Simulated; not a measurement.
This guess for Mg5SnN2 is about to be relaxed.

```cif
data_structure
_symmetry_space_group_name_H-M 'P4/mmm'
_symmetry_Int_Tables_number 123
_cell_length_a 4.2000
_cell_length_b 4.2000
_cell_length_c 7.2000
_cell_angle_alpha 90.000
_cell_angle_beta 90.000
_cell_angle_gamma 90.000
_cell_volume 127.01
loop_
_atom_site_label
_atom_site_type_symbol
_atom_site_symmetry_multiplicity
_atom_site_Wyckoff_symbol
_atom_site_fract_x
_atom_site_fract_y
_atom_site_fract_z
_atom_site_occupancy
Mg1 Mg 4 i 0.00000 0.50000 0.30000 1
Mg2 Mg 1 c 0.50000 0.50000 0.00000 1
Sn1 Sn 1 a 0.00000 0.00000 0.00000 1
N1 N 2 h 0.50000 0.50000 0.30000 1
```

Level of theory: DFT PBE, scalar-relativistic, plane waves, PAW. Cutoff 420 eV, Gaussian smearing, Γ-centred meshes. Cell and atoms relax first on a coarse mesh, the cell is then made exact in the group found at 0.06 to 0.08 Å, and last on a converged mesh; the steps can't lower the symmetry of their start. No spin polarisation.

A guess keeps its type if space group and coordination stay and the shape of the cell changes little (axis ratios within about 15 %, angles within 6°); the volume may change.

Task: Will the relaxed cell still be of the starting type?

Result: It keeps its type. The symmetry stays P4/mmm (No. 123). The volume per atom grows by 17.5 %, from 15.9 to 18.7 Å³. The shortest distance goes from 2.10 Å (Mg–N) to 2.12 Å (Mg–N). The ratio c/a of the conventional cell changes by a factor of 1.15. Counting neighbours within 15 % of an atom's shortest distance, the start has Mg 2, N 5, Sn 12 and the end Mg 2, N 5, Sn 12.

Energies over the elements count from the elements' standard structures at the same level (N₂ as a molecule), with no fitted energy shifts. The references include grey tin.

Task: At what energy does it end?

Result: −0.24 eV/atom.

The last run used an 8×8×4 mesh (in the run's order of axes) for its 8-atom cell and Gaussian smearing of 0.10 eV. A structure relaxed within its symmetry needn't be a true minimum. Another cell of the same search, in P3m1, lies 109 meV/atom lower, so this cell isn't the stable form at this level.

Time and hardware: 3 of the runs behind this (PBE cell relaxation; inputs of 8 atoms) took 24 s to 13 min of wall time each, on one thread of Arm Neoverse V2. Launch command: `dft run input.yaml --threads 1 --pin off --max-ram 2560MiB --backend cpu --events-out ev --progress --plain --runs-dir out`. The hosts were shared, and the program was a development build.
